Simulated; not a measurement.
A generator proposed this cell of Be3ZnTe4.

Space group P-43m (No. 215). a = 5.590 Å, b = 5.590 Å, c = 5.590 Å, α = 90.00°, β = 90.00°, γ = 90.00°
| atom | site | symmetry | x | y | z |
| --- | --- | --- | --- | --- | --- |
| Be | 3c | -42.m | 0.5000 | 0.5000 | 0.0000 |
| Zn | 1a | -43m | 0.0000 | 0.0000 | 0.0000 |
| Te | 4e | .3m | 0.7500 | 0.7500 | 0.7500 |

Level of theory: DFT PBE, scalar-relativistic, plane waves, PAW. Plane waves to 420 eV, a k mesh through Γ of 4×4×4 on the computed 8-atom cell and Gaussian smearing (0.10 eV); no spin polarisation.

The zero of energy is the elements' standard structures at the same level; no fitted shifts are applied.

Problem. Estimate its pressure, forces and energy as it stands.

Solution. The pressure is 8.3 GPa (it wants to expand), the largest force is 1.87 eV/Å, and the energy is −0.27 eV/atom against the elements. The shortest distance is 2.42 Å.

Problem. Is it a good guess?

Solution. A fair one: relaxing gains about 0.10 eV/atom in 9 ionic steps and ends at −0.367 eV/atom on the finer mesh. The symmetry stays P-43m (No. 215). The volume per atom grows by 11.5 %, from 21.8 to 24.3 Å³. The shortest distance goes from 2.42 Å (Be–Te and Zn–Te) to 2.48 Å (Be–Te). Conventional cell: a = 5.796 Å. Be has 4 Te at 2.48 Å; Zn is surrounded by 4 Te at 2.62 Å; Te is surrounded by 3 Be at 2.48 Å and 1 Zn at 2.62 Å.

The last run used a 6×6×6 mesh for its 8-atom cell and Gaussian smearing of 0.02 eV. Spin–orbit coupling, which can matter for Te, is left out. The reference form of Te is held partly by dispersion forces, which this level lacks. The relaxation can't lower the symmetry of the start, and the grade says only how near the guess is to its own end. A structure relaxed within its symmetry needn't be a true minimum.

Wall-clock times with 8 atoms in the input, where recorded: PBE single point, 3.7 s; PBE cell relaxation (2 runs), 22 to 40 s each. They ran on one thread of Intel Xeon 6975P-C (Granite Rapids). Launch command: `dft run input.yaml --threads 1 --pin off --max-ram 2560MiB --backend cpu --events-out ev --progress --plain --runs-dir out`. This isn't a like-for-like benchmark. The hosts were shared, so the times are rough. The program was a development build.
